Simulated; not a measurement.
**Two states of NiO**

```xyz
4
Lattice="2.0629 2.0629 0.0000 -2.0629 2.0629 0.0000 0.0000 0.0000 4.1257" Properties=species:S:1:pos:R:3 pbc="T T T"
Ni    0.0000    0.0000    0.0000
Ni    0.0000    2.0629    2.0629
O     0.0000    0.0000    2.0629
O     0.0000    2.0629    0.0000
```

The numbers come from plane-wave PAW DFT: r2SCAN, 500 eV, 7×7×5 Γ-centred k points, fermi-dirac occupations (width 0.0298 eV). Nothing was relaxed.

State A: Ni1 up, Ni2 up (collinear spin). State B: Ni1 up, Ni2 down (collinear spin).

**Question.** Which state is lower, and how do they differ?

**Answer.** State A is lower by 13.9 meV an atom at zero smearing.

| state | free energy (meV/atom) | largest moment in a small sphere (μB) | net moment (μB/cell) | gap on mesh (eV) | pressure (GPa) | largest force (eV/Å) |
| --- | --- | --- | --- | --- | --- | --- |
| A | 0.0 | 1.66 | 4.00 | 0.76 | 10.8 | 0.00 |
| B | 13.9 | 1.67 | 0.00 | 0.86 | 11.0 | 0.00 |

Origin: a known structure type with other elements, at an estimated volume, so it need not be a known compound. Caveats: atoms or cell far from equilibrium; gaps of Fe, Co and Ni magnets come out low on these datasets; an odd or shifted mesh can miss the band edges, so this level's true gap may be smaller.

Of two timed runs behind this (inputs of 4 atoms), the shorter took 39 s of wall time and the longer 43 s, on one thread (processor not recorded). The program was a development build.
